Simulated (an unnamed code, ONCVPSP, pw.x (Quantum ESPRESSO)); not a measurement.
## pw.x on bcc Au: one setting changed

Potential: optimised norm-conserving Vanderbilt (ONCV), ONCVPSP 4.0.1.1 (patched build), PBE; core [Kr] 4d10 4f14, reference 5s2 5p6 5d10; waves: 5s: rc 1.65 bohr, ncon 4, nbas 7, qcut 6.7 1/bohr, 3 projectors, debl 3 Ha; 5p: rc 1.98 bohr, ncon 4, nbas 8, qcut 9.7 1/bohr, 2 projectors, debl 3.2 Ha; 5d: rc 1.30 bohr, ncon 4, nbas 8, qcut 8.3 1/bohr, 2 projectors, debl 3.1 Ha; local part: polynomial inside 1.00 bohr (lpopt 5, dvloc0 2 Ha); core correction: Teter function, fcfact 3.75, rcfact 1.15. In the s channel the program set the typed energies aside and used -4.295, 0.050, 3.050 Ha.

The reference run (k-mesh 14³, cutoffs 70/280 Ry, Fermi–Dirac 0.01 Ry, mixing_beta 0.4, conv_thr 1e-9, no spin) gives -1.42 GPa at 18.006 Å³/atom, where all-electron LAPW gives 0.07 GPa. This run, with its own iteration cap, changes occupations to fixed, a wrong or extreme entry chosen on purpose.

```
&control
  calculation='scf', prefix='x', pseudo_dir='./', outdir='./tmp', tstress=.true., disk_io='none'
/
&system
  ibrav=0, nat=1, ntyp=1, ecutwfc=70, ecutrho=280, nbnd=18,
  occupations='fixed'
/
&electrons
  conv_thr=1e-09, mixing_beta=0.4, electron_maxstep=70
/
ATOMIC_SPECIES
Au 1.0 Au.UPF
CELL_PARAMETERS angstrom
  -1.65114704 1.65114704 1.65114704
  1.65114704 -1.65114704 1.65114704
  1.65114704 1.65114704 -1.65114704
ATOMIC_POSITIONS crystal
Au 0.0000 0.0000 0.0000
K_POINTS automatic
14 14 14 0 0 0
```

```bash
pw.x < Au.scf.in > Au.scf.out
```

Problem. How does the run end?

Solution. It stops with "electrons: charge is wrong: smearing is needed".

```
Message from routine setup:
     the system is metallic, specify occupations
     Message from routine setup:
     using ibrav=0 with symmetry is DISCOURAGED, use correct ibrav instead
     lattice parameter (alat)  =       5.4044  a.u.
     unit-cell volume          =     121.5105 (a.u.)^3
     number of electrons       =        19.00
     number of Kohn-Sham states=           18
     kinetic-energy cutoff     =      70.0000  Ry
     charge density cutoff     =     280.0000  Ry
     scf convergence threshold =      1.0E-09
     Exchange-correlation= PBE
     number of k points=   104
     iteration #  1     ecut=    70.00 Ry     beta= 0.40
     Error in routine electrons (1):
     charge is wrong: smearing is needed
```

The run took about 5.4 s on one core of a shared host (Intel(R) Xeon(R) Platinum 8488C, 96 threads, 372 GiB, load 44).

The version of Quantum ESPRESSO was 7.5.
